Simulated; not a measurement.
Charge transition levels of Fe started on a Ga site in wurtzite GaN

Supercell of 96 atoms (a = 9.548 Å, b = 11.025 Å, c = 10.371 Å, α = 90.00°, β = 90.00°, γ = 90.00°), the single k point (¼, ¼, ¼) without its symmetry partners, the program with PAW and plane waves, without spin–orbit coupling. Each charge state was relaxed with PBEsol; other functionals are single points on PBEsol atoms; where several starts ran, each row takes the lowest. The valence top and gap of the host come from its small cell on a dense mesh, with the band extrema sought between the mesh points, lined up by the mean potential. Energies hold the monopole and alignment terms (assumed dielectric constant 9.5) and put the Fermi level at the host's valence top.

Measured values that the calculation tries to reproduce:

- GaN: 0.54 eV; activation energy of electron trap (E3 level, attributed to substitutional Fe) to the conduction band minimum (Determination of the electron trap level in Fe-doped GaN by phonon-assisted conduction phenomenon, 2022)

PBEsol (host gap 1.87 eV):

| charge | energy less that of q = +1 (eV) | moment (μB) | nearest atoms to the placed atom or the middle of the vacant sites (Å) |
| --- | --- | --- | --- |
| +1 | 0.000 | 0 (no spin) | N 1.83, N 1.83, N 1.83, N 1.85 |
| 0 | 0.238 | 5.0 | N 1.95, N 1.95, N 1.96, N 1.96 |
| −1* | 2.495 | 4.0 | N 2.00, N 2.00, N 2.01, N 2.01 |
| −2* | 5.824 | 3.2 | N 2.01, N 2.01, N 2.01, N 2.01 |

Q: Where do the PBEsol transition levels lie? A level (q/q′) is [E(q′) − E(q)]/(q − q′).

A: Among the charges computed, from the valence top: (+1/0) at 0.24 eV; (0/−1) at 2.26 eV (with a starred state), above the gap; (−1/−2) at 3.33 eV (with a starred state), above the gap.

r²SCAN (host gap 2.35 eV):

| charge | energy less that of q = +1 (eV) | moment (μB) | nearest atoms to the placed atom or the middle of the vacant sites (Å) |
| --- | --- | --- | --- |
| +1 | 0.000 | 4.0 | N 1.88, N 1.89, N 1.91, N 1.91 |
| 0 | -0.053 | 5.0 | N 1.95, N 1.95, N 1.95, N 1.96 |
| −1 | 2.497 | 4.0 | N 2.00, N 2.00, N 2.01, N 2.01 |
| −2* | 6.293 | 3.2 | N 2.01, N 2.01, N 2.01, N 2.01 |

Q: Where do the r²SCAN transition levels lie? A level (q/q′) is [E(q′) − E(q)]/(q − q′).

A: Among the charges computed, from the valence top: (+1/0) at -0.05 eV, below the gap; (0/−1) at 2.55 eV, above the gap; (−1/−2) at 3.80 eV (with a starred state), above the gap.

* the charge sits partly or wholly in a band of the host, so this cell can't place a level with this state, and a match or miss with it says little.

A level within a few tenths of an eV of an edge may be shallow, or near the edge only because that functional's gap is too small. A cell of this size at one k point can't place a shallow carrier.

Semilocal functionals tend to spread a hole or an electron that a hybrid traps.

By PBEsol the host's top filled band at this k point lies 0.13 eV below the valence top and its lowest empty band 1.00 eV above the conduction edge. By r²SCAN the host's top filled band at this k point lies 0.14 eV below the valence top and its lowest empty band 0.98 eV above the conduction edge. A charge in those bands shifts the levels by as much, and the point-charge term doesn't apply to it.

A level outside the gap means that one of its two charge states isn't stable for a Fermi level in the gap, in this cell.

Against the measurements:

| level of theory | level | counted | calculated (eV) | measured (eV) | miss (eV) | wall time of one state, shared host |
| --- | --- | --- | --- | --- | --- | --- |
| PBEsol | (0/−1) | below this functional's conduction edge | -0.39 (outside this gap) (with a marked state) | 0.54 | -0.93 | 9.1 s on NVIDIA H100 (relaxation) |
| r²SCAN | (0/−1) | below this functional's conduction edge | -0.20 (outside this gap) | 0.54 | -0.74 | 10 s on NVIDIA GB300 |

Temperature, zero-point motion and, unless named, spin–orbit coupling are missing from the calculation, and the cell is finite; a miss isn't the functional's alone. A depth counted from an edge carries the error of the functional's gap, so a match can rest on a cancellation.

The neutral centre is high-spin Fe³⁺ replacing Ga³⁺: its moment of 5.0 μB fits a half-filled d shell, in which exchange stabilises all five parallel electrons. In the unmarked r²SCAN states, the nearest Fe–N distances grow steadily from the positive to the negative charge. For the negative state, the moment of 4.0 μB points to high-spin Fe²⁺, with the added electron paired in a d orbital. The positive state could be Fe⁴⁺ or Fe³⁺ with an antiparallel ligand hole, as the total moment fits both.

The acceptor level falls above the gap, whereas Fe in GaN is known as a deep acceptor that compensates donors. The likely cause is a conduction edge of mainly Ga s character that semilocal functionals place too low, so the result is no evidence against deep trapping. Nor is a donor level established: the positive states compared differ in both spin treatment and geometry, so the shift between PBEsol and r²SCAN can't be credited to the functional alone.
